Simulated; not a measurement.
# CrN (P-6m2): single point with r2SCAN+U

Aim: the single point of CrN with r2SCAN+U.

Program: an electronic-structure code. These are calculated values, not measurements. Logs are shortened: lines on timing, memory, paths and dates and some standing lists are left out, and cuts for length are marked.

## Step 1: The cell of the first run

Symmetry: P-6m2, No. 187, hexagonal system. Conventional cell: a = 2.896 Å, b = 2.896 Å, c = 2.827 Å, α = 90.00°, β = 90.00°, γ = 120.00°. Around Cr (site symmetry -6m2) lie 6 N at 2.19 Å. Around N (site symmetry -6m2) lie 6 Cr at 2.19 Å.

The cell comes from a database or a generator and needn't be the stable form of this composition.

## Step 2: Single point, r2SCAN+U, collinear spin, antiferromagnetic start (another cell of the same crystal, with 4 atoms)

input.yaml

```yaml
crystal:
  lattice:
    - [2.89624747, 0.0, 0.0]
    - [-1.44812373, 2.50822388, 0.0]
    - [0.0, 0.0, 5.65318808]
  atoms:
    - { symbol: Cr, position: [0.0, 0.0, 0.0], spin: 3.0 }
    - { symbol: Cr, position: [0.0, 0.0, 0.5], spin: -3.0 }
    - { symbol: "N", position: [0.6666666667, 0.3333333333, 0.25] }
    - { symbol: "N", position: [0.6666666667, 0.3333333333, 0.75] }
hamiltonian:
  xc: r2scan
  pseudopotentials: { kind: paw }
  hubbard: { sites: [{ species: Cr, l: d, u_eff: 2.0 }] }
magnetization:
  spin_polarized: true
kpoints:
  mp_grid: { grid: [7, 7, 4] }
scf:
  occupations: { method: gaussian, width: 0.05 }
output:
  forces: true
  stress: true
  eigenvalues: true
```

Potentials or basis: built-in PAW.

The run is started by

```
dft run input.yaml --threads 2 --pin off --max-ram 5632MiB --backend cpu --events-out ev --progress --plain --runs-dir out
```

Output:

```text
Warning: RAYON_NUM_THREADS=2 ignored (pool sized by the plan → 2); use --threads N
Cr: projections on atomic orbitals take those of the free atom [Ne] 3s2 3p6 3d5 4s1, of charge +0.00 (hamiltonian.pseudopotentials.projection_atoms); the dataset's partial waves leave at most 7.0e-7 of an orbital's norm unspanned inside its sphere
N: projections on atomic orbitals take those of the free atom [He] 2s2 2p3, of charge +0.00 (hamiltonian.pseudopotentials.projection_atoms); the dataset's partial waves leave at most 9.3e-9 of an orbital's norm unspanned inside its sphere
Engine: dft, x86_64-unknown-linux-gnu
Pseudopotentials: kind: paw
Pseudopotential: Cr, paw, valence charge 14, recommended cutoff 500 eV (meta_gga), Cr.paw
Pseudopotential: N, paw, valence charge 5, recommended cutoff 500 eV (meta_gga), N.paw
Functional definition: r2SCAN
  parameter k0 = 0.174
  parameter k1 = 0.065
  parameter a1 = 4.9479
  exchange = r2scan_x(k0 = k0, k1 = k1, a1 = a1)
  correlation = r2scan_c
Crystal: 4 atoms, lattice volume = 41.067 Å³
Basis set: ecut = 500 eV, 1041 PW (Γ), exchange–correlation on 96×96×180 points (64 copies of the dense FFT grid, shifted against one another)
Bands: 27, of which v1, the nominal top of the filled ones, is band 19 counted from 1 (18 counted from 0)
Symmetry: 12 space group operations
Space group: P-6m2 (ITA 187), of the structure as read, at distance tolerance 3.5e-5 Å
Magnetic group: BNS 187.214 (UNI 1444), of the structure as read, at distance tolerance 3.5e-5 Å
k-points: 24 of 196 (time reversal used)
Non-local potential: Cr, projectors of the file, l = 0: 3, l = 1: 2, l = 2: 3, l = 3: 1
Non-local potential: N, projectors of the file, l = 0: 2, l = 1: 2, l = 2: 1
PAW form: soft (Blöchl's): semilocal exchange-correlation on the pseudo side does not see the compensation charge
PAW frozen core: Cr, regenerated for the run's functional (the file was generated under x = pbe(κ = 0.804, μ = 0.2195149727645171), c = pbe(β = 0.06672455060314922))
PAW frozen core: N, regenerated for the run's functional (the file was generated under x = pbe(κ = 0.804, μ = 0.2195149727645171), c = pbe(β = 0.06672455060314922))
PAW one-centre angular grid: Cr, 590 points (default); XC on 160 Gauss nodes
PAW one-centre angular grid: N, 302 points (default); XC on 160 Gauss nodes
Initial density: superposition of atomic densities (chi_scale 0.1, normalization cell, long waves kept (reshape's long-wave potential 0.00 eV rms))
Starting moments: Σ|m| = 6 μB on 2 of 4 sites
Starting magnetic order: antiferromagnet; a translation exchanges its spin sublattices: spin-degenerate at every k-point
Initial wavefunctions: pseudopotential atomic-orbital guess
Functional: x = r2scan, c = r2scan; τ floored in thin density (d = 2e-4 eV/Å³)
[... 35 lines left out ...]
WARN: an SCF from ferromagnetic starting moments (-3.00, -3.00, 0.00, 0.00 Bohr magnetons, atom by atom) was not made, by what the run has read of turns of its moments that order reads lower: the deck asks for what bars it, or types moments that do (magnetization.spin_polarized, in the input reference, names some of the keys), or the run goes by scf.lower_state_search: light, the default, which as a rule tries one only behind a close that has lost an order of both signs, or on which an open d or half-filled 4f shell of a PAW file has lost a moment that was set nearer to Hund's than to what is left; or, under a Hubbard U, one that names an f shell that the input leaves bare beside given moments, or a larger moment for a shell of low spin that is given one. standard, with a start from the atoms, tries one behind each close (in a relaxation, ahead of its steps or at their end). To set out from that order, type those moments (crystal.atoms[].spin; where shells were raised to Hund's moment, beside crystal.symmetry.detect: false) under scf.lower_state_search: light. The bands of the close that named these starting moments, or of the one ahead of a search that led to it (under cold or Methfessel-Paxton smearing those of the Gaussian ahead of it) read a cost of -235.99 meV for the turn to them, carried on from a small turn (-235.99 by the pairs of d shells alone)
this state was not tested for a lower state beside it, because the mixer in use, unlike msr1, does not test its closes by its own steps (another_mixer; see scf.mixing.algorithm and scf.lower_state_search)
SCF converged after 15 iterations
Magnetization: 0.0000 μB (19.0000 up, 19.0000 down)
Absolute magnetization: 6.1944 μB (∫|ρ↑−ρ↓|, with the PAW one-centre terms)
Spin contamination: 3.0321 ħ² per cell (⟨S²⟩ above its minimum at these occupations)
Per-site moments (μB) at R_I (Å): [(2.6020645145161914, 0.9031293122329261), (-2.6020652549426844, 0.9031293122329261), (4.883823876377517e-7, 0.9031293122329261), (4.883823879642956e-7, 0.9031293122329261)]
Free energy (F): -7532.700668 eV
Harris-Foulkes:  -7532.700668 eV  (|F-HF|=6.55e-10)
Internal energy: -7532.700668 eV  (E = F + TS)
E sigma→0 (E₀):  -7532.700668 eV
Fermi energy:    14.125070 eV
--- Per-component energies (eV) ---
  E_band       = -423.976205
  E_kinetic    = 936.169720
  E_local      = -3099.779741  (includes V_loc(G=0)·N_el)
  E_nonlocal   = 253.437934
  E_hartree    = 1276.470536
  E_xc         = -390.461709
  E_vxc        = -562.400609  (∫ρ·V_xc dr)
  E_hubbard    = 2.345513  (on-site DFT+U / exact-exchange correction)
  E_vhub       = -4.310617  (the Hubbard potential's part of the band-sum identity)
  E_paw        = -2665.082672  (= ΣΔE_a)
  E_vpaw       = -534.259391  (= ΣTr[D̂ρ^β])
  E_aug_tail   = 0.000496  (compensation charges beyond the density's cutoff)
  E_vtau       = 34.220951  (kinetic-family band-sum trace: ∫τ·v_τ [+ j·A + Jᵃ·Aᵃ] dr)
  E_ewald      = -3845.196960
  E_core_change = -0.603784  (= ΣΔE_core)
  E_smearing   = -0.000000  (= −TS)
  E_closure    = 0.000000  (closes the sum)
  Σ components = -7532.700668   (vs F -7532.700668, Δ=0.00e0)
--- Forces (eV/Å), atoms counted from 1 ---
  atom   1  Cr     0.00000000     0.00000000     0.00000000
  atom   2  Cr    -0.00000000     0.00000000     0.00000000
  atom   3  N     -0.00000000     0.00000000    -0.00000025
  atom   4  N     -0.00000000     0.00000000     0.00000025
  max |Σ_I F_I| component: 6.57e-16 eV/Å
--- Stress (GPa, compression-positive) ---
       -4.352212      -0.000000       0.000000
       -0.000000      -4.352212       0.000000
        0.000000       0.000000     -39.008273
  P = ⅓ Tr σ = -15.9042 GPa (-159.042 kbar)
--- Band table (eV; the first three rows and the last of 48) ---
  k-point 0 ↑: bands = ["-62.3963", "-58.6114", "-32.5644", "-32.4552", "-32.4552", "-29.4097", "-28.2961", "-28.2961", "-2.7573", "-1.1035", "6.3491", "9.9530", "9.9530", "10.1479", "11.9722", "11.9722", "12.6145", "13.7350", "13.7350", "14.9904", "14.9904", "16.5719", "17.2042", "17.2042", "18.0153", "18.0153", "18.8870"]
  k-point 1 ↑: bands = ["-62.3975", "-58.6100", "-32.5628", "-32.4552", "-32.4552", "-29.4120", "-28.2961", "-28.2961", "-2.5608", "-1.4090", "6.8636", "9.9129", "9.9712", "9.9712", "11.9711", "11.9711", "12.1184", "13.7909", "13.7909", "14.7878", "14.7878", "16.6270", "17.2846", "17.2846", "18.0930", "18.0930", "19.3987"]
  k-point 2 ↑: bands = ["-62.3987", "-58.6086", "-32.5612", "-32.4551", "-32.4551", "-29.4143", "-28.2961", "-28.2961", "-2.0607", "-2.0109", "7.5969", "9.3780", "9.9898", "9.9898", "11.7557", "11.9673", "11.9673", "13.8949", "13.8949", "14.5473", "14.5473", "16.6171", "17.3654", "17.3654", "18.1622", "18.1622", "20.2492"]
  k-point 23 ↓: bands = ["-62.3693", "-58.5812", "-32.6143", "-32.5639", "-32.5270", "-29.3703", "-28.4725", "-28.4119", "-0.4718", "-0.3974", "8.2438", "8.6210", "9.0744", "9.3308", "9.6604", "10.1753", "11.0929", "12.3955", "13.6778", "14.8333", "15.5797", "16.9629", "17.1382", "18.0077", "18.1204", "19.1229", "22.9798"]
Occupation matrices written to <dir>
```

occupation_matrices:

```text
# The occupation matrices of the corrected shells as a run of the program 0.0.0 ended. An entry of
# hamiltonian.hubbard.sites starts from them by `starting_ns: <path of this file>`, where that key's refused
# combinations let it.
# Free energy -7532.700668 eV.
# projection_atom_Cr: [Ne] 3s2 3p6 3d5 4s1
[... 42 lines left out ...]
      - [0.9776531452781145, 4.172097244079582e-19, 2.982302139173356e-17, -3.240370526670332e-17, -1.1202528222476643e-16]
      - [6.340501589050591e-19, 0.39603811707238373, 4.0412897484732394e-17, -9.073155001693119e-19, 5.031622933101837e-17]
      - [2.960618095723646e-17, 4.355708378494036e-17, 0.39603811707238384, -5.1344183538671933e-17, 1.1193178330481654e-18]
      - [-3.243081032101546e-17, -9.253855363774036e-19, -5.123576332142338e-17, 0.9791652728733432, 2.2856771772007977e-17]
      - [-1.1202528222476643e-16, 5.042464954826692e-17, 9.928275795915233e-19, 2.2097830251268124e-17, 0.9791652728733432]
```

Run time: 30 s. Hardware: 2 threads of Intel Xeon at 2.70GHz, shared host; peak memory 0.64 GiB.

What came out:

| Property | Result |
| --- | --- |
| Free energy | -7532.7007 eV |
| Pressure | -15.9 GPa |
| Band gap on the k mesh | 0.47 eV |
| Net moment | 0.00 μB per cell |
| Absolute moment | 6.19 μB per cell |
| Site moments | Cr +2.60, -2.60; N +0.00 μB |

Levels at points of the mesh, in eV from the valence-band top:
Spin up:
```tsv
k point	band 17	band 18	band 19	band 20	band 21	band 22
(0.00, 0.00, 0.00)	-1.28	-0.16	-0.16	1.10	1.10	2.68
(0.00, 0.00, -0.50)	-1.93	0.00	0.00	0.65	0.65	2.72
```
Spin down:
```
            k point  band 16  band 17  band 18  band 19  band 20  band 21  band 22  band 23
 (0.00, 0.00, 0.00)    -1.92    -1.28    -0.16    -0.16     1.10     1.10     2.68     3.31
(0.00, 0.00, -0.50)    -1.93    -1.93     0.00     0.00     0.65     0.65     2.72     3.47
```

Eigenvalues of the final occupation matrices:
| site | spin | trace | eigenvalues |
| --- | --- | --- | --- |
| site 1 | 1 | 3.73 | 0.40 0.40 0.98 0.98 0.98 |
| site 1 | 2 | 0.77 | 0.09 0.10 0.10 0.23 0.23 |
| site 2 | 1 | 0.77 | 0.09 0.10 0.10 0.23 0.23 |
| site 2 | 2 | 3.73 | 0.40 0.40 0.98 0.98 0.98 |

Caveat: the magnetic or orbital state may not be the lowest; odd divisions of the mesh miss points on the zone boundary, where band edges often lie, so the gap on the mesh can be too wide; the PAW data sets come from PBE, with cores solved anew for the run's functional, which leaves a small shift of forces and pressure. The state reached can hang on the start; a lower one may exist.
